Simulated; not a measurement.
input.yaml

```yaml
crystal:
  lattice:
    - [-5.583598, 3.940974, 1.911779]
    - [5.575216, 3.926894, -1.908765]
    - [-1.836388, -3.934099, -5.674653]
  atoms:
    - { symbol: Ni, position: [0.0262912724, 0.3284726061, 0.8737228064], spin: 0.39 }
    - { symbol: Ni, position: [0.5642840954, 0.8648353834, 0.9240207038], spin: 0.31 }
    - { symbol: Ni, position: [0.124390519, 0.03812926, 0.6890720872], spin: 0.39 }
    - { symbol: Ni, position: [0.6263457548, 0.1952301395, 0.8063885389], spin: 0.42 }
    - { symbol: Ni, position: [0.7084202475, 0.9133442528, 0.5857270385], spin: 0.52 }
    - { symbol: Ni, position: [0.4291793445, 0.8213039908, 0.2113837595], spin: 0.36 }
    - { symbol: Ni, position: [0.7451061755, 0.2326868089, 0.4960351382], spin: 0.44 }
    - { symbol: Ni, position: [0.8071408879, 0.6145821986, 0.4060273787], spin: 0.35 }
    - { symbol: Ni, position: [0.8370674684, 0.9427431456, 0.3038844341], spin: 0.47 }
    - { symbol: Ni, position: [0.8849611764, 0.2909496148, 0.1996696959], spin: 0.34 }
    - { symbol: Au, position: [0.1047714215, 0.6981594845, 0.8109001621] }
    - { symbol: Au, position: [0.1683977821, 0.3720479696, 0.5819993707] }
    - { symbol: Au, position: [0.2750510108, 0.7732497589, 0.5355964475] }
    - { symbol: Au, position: [0.648281086, 0.5508438157, 0.6863794719] }
    - { symbol: Au, position: [0.3063606822, 0.0940177224, 0.4029035284] }
    - { symbol: Au, position: [0.3380347042, 0.4649382799, 0.2829259084] }
    - { symbol: Au, position: [0.9803184728, 0.0083829205, 0.9917174649] }
    - { symbol: Au, position: [0.4655991241, 0.1581059569, 0.0982873698] }
    - { symbol: Au, position: [0.4992378816, 0.5066939474, 0.994047529] }
    - { symbol: Au, position: [0.954961202, 0.6320507212, 0.1101887258] }
basis:
  ecutwfc: 420
kpoints:
  mp_grid: { grid: [6, 6, 6] }
hamiltonian:
  xc: pbesol
scf:
  occupations: { method: gaussian, width: 0.1 }
  lower_state_search: "off"
  n_extra_bands: 11
output:
  forces: true
  stress: true
  eigenvalues: true
  populations: true
  dos:
    method: { smearing: { sigma: 0.1, scheme: gaussian } }
    projected: true
    de: 0.02
  write_density: true
  write_potential: true
  elf: true
  volumetric_format: npy
magnetization:
  spin_polarized: true
```

Run as
```bash
dft run input.yaml --threads 4 --pin off --max-ram 9216MiB --backend cpu --events-out ev --progress --plain --runs-dir out
```

All numbers below come from DFT PBEsol, scalar-relativistic, plane waves, PAW.

From the run's log, abridged (iterations and final results):

```
SCF iter   1: F=—  HF=-188159.820525 eV  |F-HF|=—  |Δ(HF+E_count)|=         —  Δρ=1.80e-1 (↑1.29e-1 ↓1.80e-1) dr2=4.03e2  dr2_m=2.45e0  M=0.319 μB ∫|m|=0.492 μB  β_m=0.30  ethr=3.10e-3  ⟨swp⟩=4.0  Hψ=132009  notcnv=0
spin=Collinear: Kerker preconditioning applied to the charge; magnetization (m = ρ↑ − ρ↓) channel mixes plain (no charge-response kernel on spin).
SCF iter   2: F=—  HF=-188127.585890 eV  |F-HF|=—  |Δ(HF+E_count)|=    3.22e1  Δρ=6.18e-2 (↑5.48e-2 ↓6.18e-2) dr2=2.82e1  dr2_m=8.31e-2  M=2.879 μB ∫|m|=3.072 μB  β_m=0.30  ethr=3.10e-3  ⟨swp⟩=4.0  Hψ=99555  notcnv=0  defer=553
SCF iter   3: F=—  HF=-188122.449347 eV  |F-HF|=—  |Δ(HF+E_count)|=    5.14e0  Δρ=4.51e-2 (↑3.04e-2 ↓4.51e-2) dr2=3.70e1  dr2_m=2.11e-1  M=1.828 μB ∫|m|=2.062 μB  β_m=0.30  ethr=3.10e-3  ⟨swp⟩=3.0  Hψ=95977  notcnv=0  defer=485
SCF iter   4: F=—  HF=-188119.710680 eV  |F-HF|=—  |Δ(HF+E_count)|=    2.74e0  Δρ=6.82e-2 (↑3.71e-2 ↓6.82e-2) dr2=3.24e1  dr2_m=6.55e-1  M=2.551 μB ∫|m|=2.830 μB  β_m=0.30  ethr=3.10e-3  ⟨swp⟩=3.2  Hψ=68508  notcnv=0  defer=487
SCF iter   5: F=—  HF=-188118.622820 eV  |F-HF|=—  |Δ(HF+E_count)|=    1.09e0  Δρ=3.24e-2 (↑1.68e-2 ↓3.24e-2) dr2=5.93e0  dr2_m=2.03e-1  M=2.808 μB ∫|m|=3.109 μB  β_m=0.30  ethr=3.10e-3  ⟨swp⟩=2.0  Hψ=57467  notcnv=0  defer=499
SCF iter   6: F=—  HF=-188118.712937 eV  |F-HF|=—  |Δ(HF+E_count)|=   9.01e-2  Δρ=5.48e-2 (↑2.41e-2 ↓5.48e-2) dr2=1.57e1  dr2_m=6.65e-1  M=2.937 μB ∫|m|=3.282 μB  β_m=0.30  ethr=1.60e-3  ⟨swp⟩=2.3  Hψ=55078  notcnv=0  defer=499
SCF iter   7: F=—  HF=-188118.436255 eV  |F-HF|=—  |Δ(HF+E_count)|=   2.77e-1  Δρ=2.22e-2 (↑1.32e-2 ↓2.22e-2) dr2=2.93e0  dr2_m=1.50e-1  M=3.001 μB ∫|m|=3.374 μB  β_m=0.30  ethr=1.60e-3  ⟨swp⟩=2.1  Hψ=70304  notcnv=0  defer=499
SCF iter   8: F=—  HF=-188118.361016 eV  |F-HF|=—  |Δ(HF+E_count)|=   7.52e-2  Δρ=2.26e-2 (↑1.15e-2 ↓2.26e-2) dr2=2.68e0  dr2_m=1.76e-1  M=3.197 μB ∫|m|=3.608 μB  β_m=0.30  ethr=7.93e-4  ⟨swp⟩=2.0  Hψ=51685  notcnv=0  defer=519
SCF iter   9: F=—  HF=-188118.252038 eV  |F-HF|=—  |Δ(HF+E_count)|=   1.09e-1  Δρ=1.03e-2 (↑4.50e-3 ↓1.03e-2) dr2=2.44e-1  dr2_m=9.71e-2  M=3.358 μB ∫|m|=3.805 μB  β_m=1.00  ethr=7.25e-4  ⟨swp⟩=2.0  Hψ=50721  notcnv=0  defer=521
SCF iter  10: F=—  HF=-188118.234614 eV  |F-HF|=—  |Δ(HF+E_count)|=   1.74e-2  Δρ=8.08e-3 (↑2.83e-3 ↓8.08e-3) dr2=2.74e-1  dr2_m=2.50e-2  M=3.489 μB ∫|m|=3.998 μB  β_m=0.30  ethr=6.60e-5  ⟨swp⟩=1.9  Hψ=47407  notcnv=0  defer=521
   ...
SCF iter  39: F=—  HF=-188118.259462 eV  |F-HF|=—  |Δ(HF+E_count)|=   3.52e-7  Δρ=2.34e-5 (↑1.66e-5 ↓2.34e-5) dr2=1.86e-6  dr2_m=5.96e-7  M=4.163 μB ∫|m|=4.931 μB  β_m=0.27  ethr=2.53e-9  ⟨swp⟩=1.2  Hψ=43667  notcnv=0  defer=493
SCF iter  40: F=—  HF=-188118.259462 eV  |F-HF|=—  |Δ(HF+E_count)|=   5.03e-8  Δρ=2.46e-5 (↑1.00e-5 ↓2.46e-5) dr2=2.19e-6  dr2_m=4.18e-7  M=4.164 μB ∫|m|=4.931 μB  β_m=0.26  ethr=5.03e-10  ⟨swp⟩=1.5  Hψ=48447  notcnv=0  defer=493
SCF iter  41: F=—  HF=-188118.259462 eV  |F-HF|=—  |Δ(HF+E_count)|=   1.01e-7  Δρ=2.84e-5 (↑1.32e-5 ↓2.84e-5) dr2=3.57e-6  dr2_m=3.92e-7  M=4.163 μB ∫|m|=4.931 μB  β_m=0.22  ethr=5.03e-10  ⟨swp⟩=2.0  Hψ=50938  notcnv=0  defer=493
SCF iter  42: F=—  HF=-188118.259462 eV  |F-HF|=—  |Δ(HF+E_count)|=   2.27e-8  Δρ=2.06e-5 (↑8.81e-6 ↓2.06e-5) dr2=1.87e-6  dr2_m=1.91e-7  M=4.163 μB ∫|m|=4.930 μB  β_m=0.16  ethr=5.03e-10  ⟨swp⟩=1.8  Hψ=45823  notcnv=0  defer=493
SCF iter  43: F=-188118.259462 eV  HF=-188118.259462 eV  |F-HF|=4.19e-8  |Δ(HF+E_count)|=   5.07e-8  Δρ=4.85e-6 (↑4.10e-6 ↓4.85e-6) dr2=5.64e-8  dr2_m=4.00e-8  M=4.163 μB ∫|m|=4.930 μB  β_m=0.49  ethr=2.70e-11  ⟨swp⟩=11.7  Hψ=327687  notcnv=0
SCF iter  44: F=-188118.259462 eV  HF=-188118.259462 eV  |F-HF|=3.24e-8  |Δ(HF+E_count)|=   1.14e-9  Δρ=4.32e-6 (↑3.16e-6 ↓4.32e-6) dr2=4.27e-8  dr2_m=2.54e-8  M=4.162 μB ∫|m|=4.930 μB  β_m=0.74  ethr=1.52e-11  ⟨swp⟩=5.6  Hψ=254421  notcnv=0
SCF iter  45: F=—  HF=-188118.259462 eV  |F-HF|=—  |Δ(HF+E_count)|=   6.92e-8  Δρ=2.19e-5 (↑7.27e-6 ↓2.19e-5) dr2=2.07e-6  dr2_m=1.62e-7  M=4.163 μB ∫|m|=4.930 μB  β_m=0.48  ethr=1.15e-11  ⟨swp⟩=2.0  Hψ=82705  notcnv=0  recentre
SCF iter  46: F=—  HF=-188118.259462 eV  |F-HF|=—  |Δ(HF+E_count)|=   5.86e-8  Δρ=7.32e-6 (↑3.71e-6 ↓7.32e-6) dr2=2.86e-7  dr2_m=1.19e-8  M=4.163 μB ∫|m|=4.930 μB  β_m=0.38  ethr=1.15e-11  ⟨swp⟩=2.0  Hψ=83150  notcnv=0
SCF iter  47: F=—  HF=-188118.259462 eV  |F-HF|=—  |Δ(HF+E_count)|=   2.24e-9  Δρ=7.65e-6 (↑1.75e-6 ↓7.65e-6) dr2=2.43e-7  dr2_m=2.31e-8  M=4.163 μB ∫|m|=4.930 μB  β_m=0.28  ethr=1.15e-11  ⟨swp⟩=2.0  Hψ=65521  notcnv=0
SCF iter  48: F=-188118.259462 eV  HF=-188118.259462 eV  |F-HF|=2.49e-8  |Δ(HF+E_count)|=   4.86e-9  Δρ=2.48e-6 (↑1.33e-6 ↓2.48e-6) dr2=2.64e-8  dr2_m=3.15e-9  M=4.163 μB ∫|m|=4.930 μB  ethr=1.15e-11  ⟨swp⟩=5.0  Hψ=248130  notcnv=0
SCF 1 converged in 48 iterations: F = -188118.259462 eV  dr2 = 2.64e-8
SCF converged after 48 iterations
Magnetization: 4.1626 μB (187.0813 up, 182.9187 down)
Absolute magnetization: 4.9378 μB (∫|ρ↑−ρ↓|, with the PAW one-centre terms)
Spin contamination: 0.1056 ħ² per cell (⟨S²⟩ above its minimum at these occupations)
Per-site moments (μB) at R_I (Å): [(0.42340817, 1.00928645), (0.32278810, 1.04210366), (0.43621508, 1.03283108), (0.46233586, 1.00928645), (0.57794626, 1.01855668), (0.39511516, 1.01833550), (0.51010811, 1.01855668), (0.41262155, 1.05281481), (0.53243566, 1.01833550), (0.37156279, 1.03921171), (-0.00070886, 1.09587156), (-0.00013316, 1.05493281), (0.00543858, 1.06286476), (-0.00502061, 1.09613281), (-0.00407408, 1.08044045), (-0.00494007, 1.07262986), (0.00688639, 1.05030805), (0.01117130, 1.03921171), (0.00685638, 1.08260419), (0.00345372, 1.06588299)]
Free energy (F): -188118.259462 eV
Harris-Foulkes:  -188118.259462 eV  (|F-HF|=2.49e-8)
Internal energy: -188118.125030 eV  (E = F + TS)
E sigma→0 (E₀):  -188118.192246 eV
Entropy (-TS):   -0.134432 eV (-6.722 meV/atom)
Fermi energy:    19.669648 eV
--- Per-component energies (eV) ---
  E_band       = -4766.994368
  E_kinetic    = 8881.031268
  E_local      = -52919.736520  (includes V_loc(G=0)·N_el)
  E_nonlocal   = 7177.955083
  E_hartree    = 22431.990608
  E_xc         = -3110.601185
  E_vxc        = -3839.526986  (∫ρ·V_xc dr)
  E_paw        = -111638.196741  (= ΣΔE_a)
  E_vpaw       = -8930.714385  (= ΣTr[D̂ρ^β])
  E_aug_tail   = 0.018468  (compensation charges beyond the density's cutoff)
  E_ewald      = -58945.653688
  E_core_change = 5.067679  (= ΣΔE_core)
  E_smearing   = -0.134432  (= −TS)
--- Forces (eV/Å), atoms counted from 1 ---
  atom   1  Ni     0.01983666    -0.07072387    -0.00266725
  atom   2  Ni    -0.00595900     0.02423503     0.03375663
  atom   3  Ni     0.03121900    -0.01942291     0.01296896
  atom   4  Ni    -0.01658985     0.03342200     0.01186171
  atom   5  Ni     0.01288081     0.06653408     0.00463323
  atom   6  Ni    -0.02614469     0.05659769     0.00609787
  atom   7  Ni    -0.00926549    -0.03187213    -0.01066203
  atom   8  Ni    -0.02184263     0.02598307    -0.01175370
  atom   9  Ni     0.02925321    -0.07798509    -0.00415049
  atom  10  Ni    -0.00273886    -0.01759453    -0.02434518
  atom  11  Au    -0.03429829    -0.01240702    -0.00317597
  atom  12  Au     0.00100786     0.00843483     0.00398946
  atom  13  Au    -0.01235995    -0.00146698     0.00480472
  atom  14  Au     0.02436922     0.00172212    -0.00763784
  atom  15  Au    -0.00767021     0.00916142     0.00707414
  atom  16  Au     0.01898865     0.00701238    -0.00827937
  atom  17  Au    -0.01185937    -0.00961086    -0.01894224
  atom  18  Au    -0.00008909     0.01080799    -0.02516985
  atom  19  Au     0.03733327     0.01683769     0.01669278
  atom  20  Au    -0.02605975    -0.01964438     0.01490255
--- Stress (GPa, compression-positive) ---
        0.954054       0.008123      -0.015329
        0.008123      -0.500085      -0.030055
       -0.015329      -0.030055       0.710136
  P = ⅓ Tr σ = 0.3880 GPa (3.880 kbar)
--- Band table (eV; the first three rows and the last of 224) ---
  k-point 0 ↑: bands = ["-86.0900", "-86.0448", "-86.0323", "-86.0282", "-86.0274", "-86.0097", "-86.0024", "-85.9905", "-85.9838", "-85.9648", "-83.2395", "-83.1626", "-83.1295", "-83.0105", "-82.9976", "-82.9777", "-82.9508", "-82.9160", "-82.8978", "-82.8727", "-43.8348", "-43.7984", "-43.7877", "-43.7558", "-43.7307", "-43.6705", "-43.6637", "-43.6456", "-43.6298", "-43.6206", "-43.5874", "-43.5832", "-43.5687", "-43.5584", "-43.5530", "-43.5377", "-43.5216", "-43.5181", "-43.5109", "-43.5001", "-43.4930", "-43.4846", "-43.4692", "-43.4558", "-43.4368", "-43.4221", "-43.4174", "-43.4164", "-43.3835", "-43.3757", "-37.5689", "-37.5625", "-37.5392", "-37.5362", "-37.4951", "-37.4920", "-37 ...
  k-point 1 ↑: bands = ["-86.0900", "-86.0447", "-86.0324", "-86.0281", "-86.0273", "-86.0097", "-86.0024", "-85.9905", "-85.9838", "-85.9648", "-83.2395", "-83.1626", "-83.1295", "-83.0105", "-82.9976", "-82.9777", "-82.9508", "-82.9160", "-82.8978", "-82.8727", "-43.8348", "-43.7984", "-43.7877", "-43.7558", "-43.7308", "-43.6705", "-43.6637", "-43.6457", "-43.6298", "-43.6207", "-43.5871", "-43.5829", "-43.5688", "-43.5584", "-43.5530", "-43.5377", "-43.5214", "-43.5181", "-43.5112", "-43.5002", "-43.4929", "-43.4847", "-43.4693", "-43.4558", "-43.4368", "-43.4221", "-43.4175", "-43.4164", "-43.3835", "-43.3757", "-37.5705", "-37.5627", "-37.5456", "-37.5309", "-37.4995", "-37.4907", "-37 ...
  k-point 2 ↑: bands = ["-86.0900", "-86.0447", "-86.0325", "-86.0281", "-86.0273", "-86.0097", "-86.0025", "-85.9905", "-85.9839", "-85.9647", "-83.2395", "-83.1626", "-83.1295", "-83.0105", "-82.9976", "-82.9777", "-82.9508", "-82.9160", "-82.8978", "-82.8727", "-43.8349", "-43.7984", "-43.7877", "-43.7557", "-43.7308", "-43.6705", "-43.6637", "-43.6458", "-43.6298", "-43.6208", "-43.5865", "-43.5824", "-43.5691", "-43.5586", "-43.5530", "-43.5379", "-43.5209", "-43.5182", "-43.5119", "-43.5003", "-43.4927", "-43.4848", "-43.4693", "-43.4557", "-43.4368", "-43.4220", "-43.4175", "-43.4164", "-43.3835", "-43.3757", "-37.5734", "-37.5626", "-37.5522", "-37.5277", "-37.5026", "-37.4899", "-37 ...
  k-point 111 ↓: bands = ["-86.0879", "-86.0390", "-86.0285", "-86.0223", "-86.0188", "-86.0056", "-85.9999", "-85.9902", "-85.9792", "-85.9649", "-82.5395", "-82.5184", "-82.5121", "-82.5005", "-82.4972", "-82.4839", "-82.4679", "-82.4413", "-82.4252", "-82.4002", "-43.1464", "-43.1408", "-43.1330", "-43.1128", "-43.1087", "-43.0892", "-43.0839", "-43.0799", "-43.0690", "-43.0661", "-43.0607", "-43.0553", "-43.0504", "-43.0466", "-43.0433", "-43.0376", "-43.0348", "-43.0265", "-43.0240", "-43.0226", "-43.0161", "-43.0116", "-43.0077", "-42.9969", "-42.9962", "-42.9710", "-42.9616", "-42.9562", "-42.9519", "-42.9327", "-37.5927", "-37.5549", "-37.5279", "-37.5184", "-37.4985", "-37.4934", "- ...
--- Löwdin populations: 20 sites ---
  site symbol q [e]    m [muB]
     0     Ni     17.7823     0.4155
     1     Ni     17.7876     0.3175
     2     Ni     17.7873     0.4277
     3     Ni     17.7803     0.4523
     4     Ni     17.7758     0.5667
     5     Ni     17.7778     0.3894
     6     Ni     17.7795     0.4995
     7     Ni     17.7881     0.4030
     8     Ni     17.7817     0.5220
     9     Ni     17.7904     0.3639
    10     Au     18.8025     0.0036
    11     Au     18.7935     0.0063
    12     Au     18.8011     0.0088
    13     Au     18.8039    -0.0010
    14     Au     18.8031     0.0006
    15     Au     18.7968    -0.0003
    16     Au     18.8084     0.0104
    17     Au     18.8178     0.0134
    18     Au     18.8172     0.0087
    19     Au     18.8141     0.0053
  spilling = 0.011111 (of n_electrons = 370.000000)
```

The run converged.

It took 11 min on 4 threads of AMD EPYC 9R45 96-Core Processor (Zen 5), on a shared host, peak memory 7.8 GiB.

Spin-orbit coupling is left out, which matters for the bands of heavy elements.